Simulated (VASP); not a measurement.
# BN: transport in the constant relaxation-time approximation

BN, P6_3/mmc (no. 194), 4 atoms in the cell. PBE, Boltzmann transport, constant relaxation time; PAW potentials N, B (PBE set).

Dense mesh (KPOINTS_ELPH): 53 × 53 × 18.

## Input

INCAR:
```
SYSTEM = BN
PREC = Accurate ; ENCUT = 640
EDIFF = 1E-8 ; LREAL = .False.
LASPH = .True. ; LWAVE = .False.
LCHARG = .False. ; ALGO = Normal
NELM = 100 ; ISMEAR = 0
SIGMA = 0.01 ; EFERMI = MIDGAP
GGA = PE ; ELPH_MODE = TRANSPORT
ELPH_SCATTERING_APPROX = CRTA ; TRANSPORT_RELAXATION_TIME = 1E-14
ELPH_ISMEAR = -24 ; ELPH_SELFEN_TEMPS = 300 500 700 900
ELPH_SELFEN_CARRIER_DEN = -1e20 -1e19 -1e18 -1e17 1e17 1e18 1e19 1e20 ; TRANSPORT_NEDOS = 5001
ELPH_FERMI_NEDOS = 5001 ; KPAR = 4
ELPH_NBANDS = 24
```

KPOINTS:
```
Automatic mesh
0
Gamma
  17 17 6
  0 0 0
```

KPOINTS_ELPH:
```
Automatic mesh
0
Gamma
  53 53 18
  0 0 0
```

POSCAR:
```
BN
1.0
    2.4982400000      0.0000000000      0.0000000000
   -1.2491200000      2.1635393048      0.0000000000
    0.0000000000      0.0000000000      6.6357000000
N B
2 2
Direct
    0.6666666667      0.3333333333      0.2500000000
    0.3333333333      0.6666666667      0.7500000000
    0.6666666667      0.3333333333      0.7500000000
    0.3333333333      0.6666666667      0.2500000000
```

Commands:
```
cat potpaw_PBE.64/N/POTCAR potpaw_PBE.64/B/POTCAR > POTCAR
mpirun -np 4 vasp_std > vasp.out
```

## Result

- Electron mobility at 300 K (cm^2/(V s)): 51
- Hole mobility at 300 K (cm^2/(V s)): 16
- Electrons less holes for that mobility (10^18 cm^-3): 0.10
- Holes less electrons for that mobility (10^18 cm^-3): 0.10
- Seebeck coefficient under electron doping at 300 K (uV/K): -783
- Seebeck coefficient under hole doping at 300 K (uV/K): 917

Transport by carrier density, chemical potential or approximation:

| approximation | T (K) | electrons less holes (cm^-3) | conductivity (S/m) | mobility (cm^2/(V s)) | Seebeck (uV/K) |
|---|---|---|---|---|---|
| CRTA | 300 | -1.00e+20 | 2.5e+04 | 15.6 | 322.8 |
| CRTA | 300 | -1.00e+19 | 2.53e+03 | 15.8 | 520.4 |
| CRTA | 300 | -1.00e+18 | 253 | 15.8 | 718.7 |
| CRTA | 300 | -1.00e+17 | 25.3 | 15.8 | 916.7 |
| CRTA | 300 | 1.00e+17 | 81.7 | 51 | -783.5 |
| CRTA | 300 | 1.00e+18 | 816 | 50.9 | -585.3 |
| CRTA | 300 | 1.00e+19 | 8.09e+03 | 50.5 | -388.2 |
| CRTA | 300 | 1.00e+20 | 7.58e+04 | 47.3 | -201.5 |

Limits: Conductivity, mobility and heat conductivity scale with the typed relaxation time, here the same at all temperatures, so the change of scattering with temperature is missing; mobilities and Seebeck coefficients hold at a net 1e+17 electrons or 1e+17 holes per cm3, the lowest densities typed.

VASP 6.6.1 took 403 s on 4 cores (AMD EPYC 9R45 (Zen 5)), a shared host.
